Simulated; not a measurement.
Computed with an electronic-structure code, DFT PBE, scalar-relativistic, plane waves, PAW. Settings: cutoff 420 eV, Γ-centred meshes spaced at most about 0.3 Å⁻¹, and about 0.25 Å⁻¹ or finer for metals (2π included), Gaussian smearing. No spin polarisation in the final relaxations.

These are static total energies at zero pressure.

Two forms of LaNbO were relaxed alike.

A.

```
CELL_PARAMETERS angstrom
3.31300 0.00000 0.00000
0.00000 3.31300 0.00000
0.00000 0.00000 6.73650
ATOMIC_POSITIONS crystal
La 0.00000 0.00000 0.00000
Nb 0.00000 0.00000 0.50000
O 0.50000 0.50000 0.00000
```

B.

```
CELL_PARAMETERS angstrom
3.60957 0.00000 0.00000
0.00000 3.60957 0.00000
0.00000 0.00000 8.38655
ATOMIC_POSITIONS crystal
La 0.00000 0.50000 0.66143
La 0.50000 0.00000 0.33857
Nb 0.00000 0.50000 0.06745
Nb 0.50000 0.00000 0.93255
O 0.00000 0.50000 0.33791
O 0.50000 0.00000 0.66209
```

Question: Which would you expect to be lower, and how large is the difference?

Answer: B is lower, by 1.25 eV/atom. A has space group P4/mmm (No. 123), 24.6 Å³/atom and no gap on its mesh; B has space group P4/nmm (No. 129), 18.2 Å³/atom and no gap. Counting O atoms around La and Nb (those within 1.25 times the shortest such distance or 1.15 times the sum of covalent radii, 1.27 where that leaves under three; the shortest distance is added where it exceeds 1.18 times the sum of covalent radii), A has La 4, Nb 8 from 4.1 Å and B has La 5, Nb 1. The denser one is the lower, and pressure would at first widen the difference. In A, La is surrounded by 4 O at 2.34 Å, 4 La at 3.31 Å and 2 Nb at 3.37 Å; Nb has 4 Nb at 3.31 Å and 2 La at 3.37 Å; O has 4 La at 2.34 Å. In B, La is surrounded by 4 O at 2.55 Å, 1 O at 2.71 Å, 5 Nb at 3.41–3.42 Å and 8 La at 3.61–3.72 Å; around Nb lie 1 O at 2.27 Å, 4 Nb at 2.79 Å and 5 La at 3.41–3.42 Å; O has 1 Nb at 2.27 Å, 4 La at 2.55 Å and 1 La at 2.71 Å. Both come from invented guesses.

A magnetic state wasn't ruled out in cells without spin, among them P4/mmm, P4/nmm. Cells relaxed within their symmetry can be saddle points.

Of two of the runs behind this (PBE cell relaxation; inputs of 3 to 6 atoms), the shorter took 1.9 min of wall time and the longer 4.6 min, on one thread of AMD EPYC (Zen 3). Launch command: `dft run input.yaml --threads 1 --pin off --max-ram 2560MiB --backend cpu --events-out ev --progress --plain --runs-dir out`. The hosts were shared with other jobs. The program was a development build.
